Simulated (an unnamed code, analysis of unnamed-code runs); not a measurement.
# Zn vacancy with two H in ZnO: local vibrational mode, PBE

Subject: Zn vacancy with two H in ZnO. Wanted: its local vibrational mode, in one set-up (PBE, 128-site cell, PBE lattice, 420 eV, k: the single point 1/4 1/4 1/4). The model is a cell of 128 host atoms with 1 Zn taken out and 2 H put in. The frequencies come from force constants among the defect atom and its neighbours, with the masses of the isotopes named. A larger cell tests how far the defect's images disturb the number.

**The experiment.** Upper O-H stretch: 3349.6 cm⁻¹ at 9 K, by FTIR absorption (quoted in “Hydrogen-related defects in hydrothermally grown ZnO studied by Fourier Transform Infrared Spectroscopy”, 2010, Halvard Haug, quoting earlier work (2003)). Lower O-H stretch: 3312.2 cm⁻¹ at 9 K, by FTIR absorption (quoted in “Hydrogen-related defects in hydrothermally grown ZnO studied by Fourier Transform Infrared Spectroscopy”, 2010, Halvard Haug, quoting earlier work (2003)). The calculation is set beside it at the end.

Method: plane-wave PAW DFT, PBE; relaxation of all atoms of a defect supercell, in the unnamed code.

## Step 1: Starting point

The cell holds 129 atoms: 63 Zn, 64 O and 2 H. Cell: a = 15.529 Å, b = 15.529 Å, c = 12.454 Å, α = 125.4°, β = 125.4°, γ = 94.0°. It derives from ZnO (space group P6_3mc). Nearest the centre at fractional (0.583, 0.417, 0.500): H129 at 1.00 Å, H128 at 1.00 Å, O93 at 2.00 Å, O124 at 2.00 Å, O16 at 2.00 Å, O120 at 2.01 Å, Zn81 at 3.25 Å, Zn82 at 3.25 Å.

The host's primitive cell comes from a first run (plane-wave PAW DFT, PBE; relaxation of the host's cell and atoms): vectors of 3.280, 3.280 and 5.293 Å. That is 12.33 Å³ an atom, 3.6 % over the diffraction cell's volume. The supercell is built on it.

## Step 2: Relaxation, charge 0

Every later number rests on the structure around the defect, so the atoms are relaxed at the host's lattice first.

Contents of relax/input.yaml:

```yaml
relax:
  f_tol: 0.01
  max_steps: 80
  random_displacement: { amplitude: 0.02, seed: 924 }
crystal:
  lattice:
    - [-9.83855992, 5.68029522, 10.58650209]
    - [9.83855992, -5.68029522, 10.58650209]
    - [3.27951997, 5.68029522, -10.58650209]
  atoms:
    - { symbol: Zn, position: [0.041658442, 0.208325109, 0.0] }
    - { symbol: Zn, position: [0.041658442, 0.458325109, 0.25] }
    - { symbol: Zn, position: [0.291658442, 0.208325109, 0.25] }
[... 3 atom lines left out ...]
    - { symbol: Zn, position: [0.333325109, 0.166658442, 0.0] }
    - { symbol: Zn, position: [0.333325109, 0.416658442, 0.25] }
    - { symbol: O, position: [0.178094058, 0.011427391, 0.0] }
    - { symbol: O, position: [0.178094058, 0.261427391, 0.25] }
    - { symbol: O, position: [0.428094058, 0.011427391, 0.25] }
    - { symbol: O, position: [0.428094058, 0.261427391, 0.0] }
[... 2 atom lines left out ...]
    - { symbol: O, position: [0.386427391, 0.053094058, 0.0] }
    - { symbol: O, position: [0.386427391, 0.303094058, 0.25] }
[... 3 atom lines left out ...]
    - { symbol: Zn, position: [0.291658442, 0.458325109, 0.5] }
[... 7 atom lines left out ...]
    - { symbol: O, position: [0.428094058, 0.261427391, 0.5] }
[... 4 atom lines left out ...]
    - { symbol: Zn, position: [0.041658442, 0.708325109, 0.0] }
[... 2 atom lines left out ...]
    - { symbol: Zn, position: [0.291658442, 0.958325109, 0.0] }
[... 6 atom lines left out ...]
    - { symbol: O, position: [0.428094058, 0.511427391, 0.25] }
[... 15 atom lines left out ...]
    - { symbol: O, position: [0.428094058, 0.511427391, 0.75] }
[... 3 atom lines left out ...]
    - { symbol: O, position: [0.386427391, 0.553094058, 0.5] }
[... 1 atom line left out ...]
    - { symbol: Zn, position: [0.541658442, 0.208325109, 0.0] }
    - { symbol: Zn, position: [0.541658442, 0.458325109, 0.25] }
[... 1 atom line left out ...]
    - { symbol: Zn, position: [0.791658442, 0.458325109, 0.0] }
    - { symbol: Zn, position: [0.583325109, 0.166658442, 0.25] }
[... 4 atom lines left out ...]
    - { symbol: O, position: [0.678094058, 0.261427391, 0.25] }
[... 2 atom lines left out ...]
    - { symbol: O, position: [0.636427391, 0.053094058, 0.25] }
[... 3 atom lines left out ...]
    - { symbol: Zn, position: [0.541658442, 0.208325109, 0.5] }
    - { symbol: Zn, position: [0.541658442, 0.458325109, 0.75] }
[... 1 atom line left out ...]
    - { symbol: Zn, position: [0.791658442, 0.458325109, 0.5] }
[... 2 atom lines left out ...]
    - { symbol: Zn, position: [0.833325109, 0.416658442, 0.75] }
[... 1 atom line left out ...]
    - { symbol: O, position: [0.678094058, 0.261427391, 0.75] }
[... 3 atom lines left out ...]
    - { symbol: O, position: [0.636427391, 0.303094058, 0.5] }
[... 1 atom line left out ...]
    - { symbol: O, position: [0.886427391, 0.303094058, 0.75] }
[... 6 atom lines left out ...]
    - { symbol: Zn, position: [0.833325109, 0.666658442, 0.0] }
[... 1 atom line left out ...]
    - { symbol: O, position: [0.678094058, 0.511427391, 0.0] }
[... 2 atom lines left out ...]
    - { symbol: O, position: [0.928094058, 0.761427391, 0.0] }
    - { symbol: O, position: [0.636427391, 0.553094058, 0.25] }
[... 1 atom line left out ...]
    - { symbol: O, position: [0.886427391, 0.553094058, 0.0] }
[... 1 atom line left out ...]
    - { symbol: Zn, position: [0.541658442, 0.708325109, 0.5] }
[... 1 atom line left out ...]
    - { symbol: Zn, position: [0.791658442, 0.708325109, 0.75] }
[... 1 atom line left out ...]
    - { symbol: Zn, position: [0.583325109, 0.666658442, 0.75] }
[... 3 atom lines left out ...]
    - { symbol: O, position: [0.678094058, 0.511427391, 0.5] }
    - { symbol: O, position: [0.678094058, 0.761427391, 0.75] }
    - { symbol: O, position: [0.928094058, 0.511427391, 0.75] }
[... 1 atom line left out ...]
    - { symbol: O, position: [0.636427391, 0.553094058, 0.75] }
[... 1 atom line left out ...]
    - { symbol: O, position: [0.886427391, 0.553094058, 0.5] }
    - { symbol: O, position: [0.886427391, 0.803094058, 0.75] }
    - { symbol: H, position: [0.630533777, 0.463866775, 0.5] }
    - { symbol: H, position: [0.484922777, 0.359899775, 0.37507] }
basis:
  ecutwfc: 420
  xc_grid: 2
hamiltonian:
  xc: pbe
kpoints:
  mp_grid: { grid: [1, 1, 1], shift: [0.25, 0.25, 0.25] }
scf:
  occupations: { method: fermi_dirac, width: 0.01 }
  max_iter: 120
output:
  forces: true
checkpoint:
  write: "../relax.run"
  compress: false
  write_wavefunctions: true
  write_every: 100000
```

Run with:

```sh
> dft run input.yaml --threads 4 --pin off --max-ram 14131MiB --backend cpu --events-out ev --progress --plain --runs-dir out
```

Numbers of over 12 decimals in the logs are rounded to 6 here.

What it wrote:

```text
[... repeated set-up lines and file paths are left out, and long positions are rounded to six places ...]
Engine: dft, aarch64-unknown-linux-gnu
Pseudopotentials: kind: paw
Pseudopotential: Zn, paw, valence charge 12, recommended cutoff 420 eV (normal), Zn.paw
Pseudopotential: O, paw, valence charge 6, recommended cutoff 420 eV (normal), O.paw
Pseudopotential: H, paw, valence charge 1, recommended cutoff 420 eV (normal), H.paw
Functional definition: PBE
  parameter kappa = 0.804
  parameter beta = 0.066725
  exchange = pbe_x(kappa = kappa, mu = beta*pi^2/3)
  correlation = pbe_c(beta = beta)
Crystal: 129 atoms, lattice volume = 1577.697 Å³
Basis set: ecut = 420 eV, 30735 PW (Γ), exchange–correlation on 216×216×180 points (8 copies of the dense FFT grid, shifted against one another)
Bands: 700, of which v1, the nominal top of the filled ones, is band 571 counted from 1 (570 counted from 0)
Symmetry: 1 space group operations
k-points: 1
Non-local potential: Zn, projectors of the file, l = 0: 2, l = 1: 2, l = 2: 3, l = 3: 1
Non-local potential: O, projectors of the file, l = 0: 2, l = 1: 2, l = 2: 1
Non-local potential: H, projectors of the file, l = 0: 2, l = 1: 1
PAW form: soft (Blöchl's): semilocal exchange-correlation on the pseudo side does not see the compensation charge
PAW one-centre angular grid: Zn, 590 points (default); XC on 64 Gauss nodes
PAW one-centre angular grid: O, 110 points (default); XC on 64 Gauss nodes
PAW one-centre angular grid: H, 110 points (default); XC on 64 Gauss nodes
Initial density: superposition of atomic densities (neutral atoms: chi_scale 0, normalization atom), corrected by the library's trained network
Initial wavefunctions: pseudopotential atomic-orbital guess
Functional: x = pbe(κ = 0.804, μ = 0.219515), c = pbe(β = 0.066725)
SCF iter   1: F=—  HF=-245469.572801 eV  |F-HF|=—  |Δ(HF+E_count)|=         —  Δρ=1.39e-3  dr2=5.54e-2  ethr=1.77e-3  ⟨swp⟩=6.0  Hψ=2827  notcnv=0  defer=16
preconditioner: auto → Resta (q_TF=auto, 2.585 Å⁻¹)  ε∞=7.4  [insulator: Δε(μ)=1.878 eV  Ē_g=12.445 eV  σ=0.010 eV  W_gap=1.00  n_scr=472 (ndim 8)  ℏωp=31.6 eV  f_vac=0.043  D(μ)=0.00/eV (n_scr^D=0)  ε∞_Penn≈7.4]
SCF iter   2: F=—  HF=-245469.573601 eV  |F-HF|=—  |Δ(HF+E_count)|=   7.99e-4  Δρ=7.01e-4  dr2=1.78e-2  ethr=4.85e-6  ⟨swp⟩=2.0  Hψ=1382  notcnv=0  defer=123
SCF iter   3: F=—  HF=-245469.573316 eV  |F-HF|=—  |Δ(HF+E_count)|=   2.84e-4  Δρ=3.82e-4  dr2=6.49e-3  ethr=1.56e-6  ⟨swp⟩=2.0  Hψ=1154  notcnv=0  defer=123
SCF iter   4: F=—  HF=-245469.572086 eV  |F-HF|=—  |Δ(HF+E_count)|=   1.23e-3  Δρ=1.85e-4  dr2=6.35e-4  ethr=5.69e-7  ⟨swp⟩=2.0  Hψ=1154  notcnv=0  defer=123
SCF iter   5: F=—  HF=-245469.573138 eV  |F-HF|=—  |Δ(HF+E_count)|=   1.05e-3  Δρ=9.22e-5  dr2=1.33e-4  ethr=5.56e-8  ⟨swp⟩=2.0  Hψ=1148  notcnv=0  defer=123
SCF iter   6: F=—  HF=-245469.573156 eV  |F-HF|=—  |Δ(HF+E_count)|=   1.75e-5  Δρ=3.20e-5  dr2=1.49e-5  ethr=1.17e-8  ⟨swp⟩=3.0  Hψ=1149  notcnv=0  defer=123
SCF iter   7: F=—  HF=-245469.573159 eV  |F-HF|=—  |Δ(HF+E_count)|=   3.41e-6  Δρ=1.69e-5  dr2=3.49e-6  ethr=1.31e-9  ⟨swp⟩=3.0  Hψ=1149  notcnv=0  defer=123
SCF iter   8: F=-245469.573161 eV  HF=-245469.573161 eV  |F-HF|=4.14e-8  |Δ(HF+E_count)|=   1.91e-6  Δρ=6.54e-6  dr2=7.14e-7  ethr=2.19e-10  ⟨swp⟩=4.0  Hψ=2352  notcnv=0
SCF 1 converged in 8 iterations: F = -245469.573161 eV  dr2 = 7.14e-7
  greatest PAW one-centre occupation: 0.988 electrons in one spin orbital (limit 2), on the Zn atom at site 2 (counted from 0), in its partial waves of l = 2
relax step   1: F+E_penalty+E_count = -245469.57316094 eV  Δ(F+E_penalty+E_count) = +0.000e0 eV  max|allowed force component| = 1.520e0 eV/Å  Δτ_max = 0.0000 Å  (8 SCF iters, dr2 threshold 2.50e-6 eV, accepted)
[... the SCF cycles and remarks between the steps are left out from here to the last step ...]
relax step   2: F+E_penalty+E_count = -245470.15261742 eV  Δ(F+E_penalty+E_count) = -5.795e-1 eV  max|allowed force component| = 1.027e0 eV/Å  Δτ_max = 0.1957 Å  (6 SCF iters, dr2 threshold 1.00e-4 eV, accepted)
relax step   3: F+E_penalty+E_count = -245470.40698609 eV  Δ(F+E_penalty+E_count) = -2.544e-1 eV  max|allowed force component| = 4.128e-1 eV/Å  Δτ_max = 0.0652 Å  (7 SCF iters, dr2 threshold 6.59e-5 eV, accepted)
relax step   4: F+E_penalty+E_count = -245470.41838569 eV  Δ(F+E_penalty+E_count) = -1.140e-2 eV  max|allowed force component| = 2.050e-1 eV/Å  Δτ_max = 0.0774 Å  (6 SCF iters, dr2 threshold 2.76e-5 eV, accepted)
relax step   5: F+E_penalty+E_count = -245470.43382574 eV  Δ(F+E_penalty+E_count) = -1.544e-2 eV  max|allowed force component| = 6.357e-2 eV/Å  Δτ_max = 0.0513 Å  (6 SCF iters, dr2 threshold 6.79e-6 eV, accepted)
relax step   6: F+E_penalty+E_count = -245470.43448270 eV  Δ(F+E_penalty+E_count) = -6.570e-4 eV  max|allowed force component| = 3.401e-2 eV/Å  Δτ_max = 0.0105 Å  (7 SCF iters, dr2 threshold 3.89e-7 eV, accepted)
relax step   7: F+E_penalty+E_count = -245470.43548595 eV  Δ(F+E_penalty+E_count) = -1.003e-3 eV  max|allowed force component| = 1.252e-2 eV/Å  Δτ_max = 0.0082 Å  (7 SCF iters, dr2 threshold 1.11e-7 eV, accepted)
SCF iter   1: F=—  HF=-245470.434430 eV  |F-HF|=—  |Δ(HF+E_count)|=         —  Δρ=9.99e-5  dr2=5.79e-5  ethr=5.78e-8  ⟨swp⟩=5.0  Hψ=1714  notcnv=0  defer=123
SCF iter   2: F=—  HF=-245470.435540 eV  |F-HF|=—  |Δ(HF+E_count)|=   1.11e-3  Δρ=4.96e-5  dr2=1.45e-5  ethr=5.07e-9  ⟨swp⟩=2.0  Hψ=1376  notcnv=0  defer=123
SCF iter   3: F=—  HF=-245470.435538 eV  |F-HF|=—  |Δ(HF+E_count)|=   2.30e-6  Δρ=1.63e-5  dr2=3.29e-6  ethr=1.27e-9  ⟨swp⟩=3.0  Hψ=1149  notcnv=0  defer=123
SCF iter   4: F=—  HF=-245470.435537 eV  |F-HF|=—  |Δ(HF+E_count)|=   4.72e-7  Δρ=3.77e-6  dr2=3.20e-7  ethr=2.88e-10  ⟨swp⟩=2.0  Hψ=1148  notcnv=0  defer=123
SCF iter   5: F=-245470.435537 eV  HF=-245470.435537 eV  |F-HF|=6.32e-8  |Δ(HF+E_count)|=   6.71e-8  Δρ=2.23e-6  dr2=7.99e-8  ethr=8.76e-12  ⟨swp⟩=4.0  Hψ=2350  notcnv=0
SCF 8 converged in 5 iterations: F = -245470.435537 eV  dr2 = 7.99e-8
relax step   8: F+E_penalty+E_count = -245470.43553729 eV  Δ(F+E_penalty+E_count) = -5.134e-5 eV  max|allowed force component| = 2.363e-3 eV/Å  Δτ_max = 0.0020 Å  (5 SCF iters, accepted)
NSCF: frozen V_eff on 1 k-points
the band table was solved once a step of the walk had ended and its energy, with any forces and stress, was formed, with the checks that follow a solve (2343 applications of the Hamiltonian). They found nothing against the state; [...]
SCF converged after 5 iterations
Free energy (F): -245470.435537 eV
Harris-Foulkes:  -245470.435537 eV  (|F-HF|=6.32e-8)
Internal energy: -245470.435537 eV  (E = F + TS)
E sigma→0 (E₀):  -245470.435537 eV
Fermi energy:    7.529109 eV
--- Per-component energies (eV) ---
  E_band       = 1459.477214
  E_kinetic    = 19417.842819
  E_local      = -129403.139894  (includes V_loc(G=0)·N_el)
  E_nonlocal   = 42110.424765
  E_hartree    = 53152.939609
  E_xc         = -13298.952170
  E_vxc        = -9218.510974  (∫ρ·V_xc dr)
  E_paw        = -125549.338298  (= ΣΔE_a)
  E_vpaw       = -27753.160428  (= ΣTr[D̂ρ^β])
  E_aug_tail   = 0.131066  (compensation charges beyond the density's cutoff)
  E_ewald      = -91900.343434
  E_smearing   = -0.000000  (= −TS)
  E_closure    = -0.000000  (closes the sum)
  Σ components = -245470.435537   (vs F -245470.435537, Δ=0.00e0)
--- Forces (eV/Å), atoms counted from 1 ---
  atom   1  Zn     0.00033630     0.00007937    -0.00053823
  atom   2  Zn    -0.00007472     0.00031141     0.00006487
  [... 4 atoms left out ...]
  atom   7  Zn    -0.00095250    -0.00080200     0.00059515
  atom   8  Zn     0.00076203    -0.00038770    -0.00010337
  [... 7 atoms left out ...]
  atom  16  O      0.00002191     0.00110919     0.00149196
  [... 49 atoms left out ...]
  atom  66  Zn     0.00007618    -0.00154509    -0.00009183
  [... 17 atoms left out ...]
  atom  84  Zn    -0.00011568    -0.00083584     0.00072165
  [... 8 atoms left out ...]
  atom  93  O      0.00099896     0.00019028    -0.00083902
  [... 26 atoms left out ...]
  atom 120  O      0.00052580     0.00010669    -0.00073658
  [... 3 atoms left out ...]
  atom 124  O     -0.00009229     0.00023491    -0.00092279
  [... 3 atoms left out ...]
  atom 128  H     -0.00070981    -0.00173415    -0.00073376
  atom 129  H     -0.00001144     0.00022113     0.00236226
  max |Σ_I F_I| component: 5.53e-5 eV/Å
--- Band table (eV) ---
  k-point 0: bands = ["-12.7468", "-12.6321", "-11.1073", "-11.0882", [... 692 left out ...] "16.6713", "16.7096", "16.7204", "16.7478"]
--- Relaxed structure (8 steps of the walk, 8 accepted, 0 SCFs on fresh bases) ---
  F+E_penalty+E_count = -245470.43553729 eV   max|allowed force component| = 2.363e-3 eV/Å
  atoms:
    - { symbol: Zn, position: [0.039885, 0.208147, -0.001518] }
    - { symbol: Zn, position: [0.041263, 0.458447, 0.249500] }
    [... 4 atoms left out ...]
    - { symbol: Zn, position: [0.332305, 0.160400, -0.007463] }
    - { symbol: Zn, position: [0.332380, 0.421714, 0.253766] }
    [... 7 atoms left out ...]
    - { symbol: O, position: [0.379595, 0.297866, 0.244467] }
    [... 49 atoms left out ...]
    - { symbol: Zn, position: [0.538083, 0.456501, 0.244476] }
    [... 17 atoms left out ...]
    - { symbol: Zn, position: [0.798360, 0.455325, 0.500801] }
    [... 8 atoms left out ...]
    - { symbol: O, position: [0.635197, 0.303772, 0.495508] }
    [... 26 atoms left out ...]
    - { symbol: O, position: [0.685093, 0.515828, 0.507065] }
    [... 3 atoms left out ...]
    - { symbol: O, position: [0.635512, 0.553467, 0.745823] }
    [... 3 atoms left out ...]
    - { symbol: H, position: [0.653138, 0.476587, 0.527660] }
    - { symbol: H, position: [0.472817, 0.348111, 0.372076] }
```

It took 13 min on 4 threads of Arm Neoverse V1, shared host; peak memory 6.3 GiB.

(Part 1 of 2 ends here.)

[Logs are printed without paths, hosts, clocks, repeated set-up lines and the standing remarks that a program may print on its own settings, such as how far it seeks lower states.]

[Hosts, paths, dates, database ids (printed as entryN), source tags and the programs' standing remarks are cut or masked in the printed files.]

[For some hosts the program warned that the k-mesh of the response run may be too coarse for force constants and the static dielectric constant; such warnings are not shown here.]
